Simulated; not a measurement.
A crystal relaxed with r2SCAN has space group F-43m (No. 216) and a = 7.274 Å.

| atom | site | x | y | z |
| --- | --- | --- | --- | --- |
| La | 4a | 0.0000 | 0.0000 | 0.0000 |
| Xx | 4d | 0.2500 | 0.2500 | 0.7500 |

With r2SCAN the gap is 1.54 eV and direct, at W. With HSE06 the gap is 1.84 eV and direct, at W. Meshes: r2SCAN 6×6×6, HSE06 4×4×4. r2SCAN's ε∞ is 7.5 in all directions.

Task: Which element is Xx?
A. N
B. P
C. Sb
D. Ta

Result: C. Xx is Sb: LaSb in the zincblende structure. Around La lie 4 Sb at 3.15 Å; around Sb lie 4 La at 3.15 Å.

The cell comes from a prototype generator: it can be a known phase or a hypothetical one. Spin polarisation is off.

No spin-orbit coupling is included; it can move band edges with weight on the heavy atoms by tenths of an eV.

The meshes of the hybrids are coarse, so their gaps aren't converged to the digits shown.

Time and hardware: 8 timed runs behind this (inputs of 2 atoms) took 1.8 to 78 s of wall time each (median 8.8 s), on 2 threads (processor not recorded). The program was a development build.
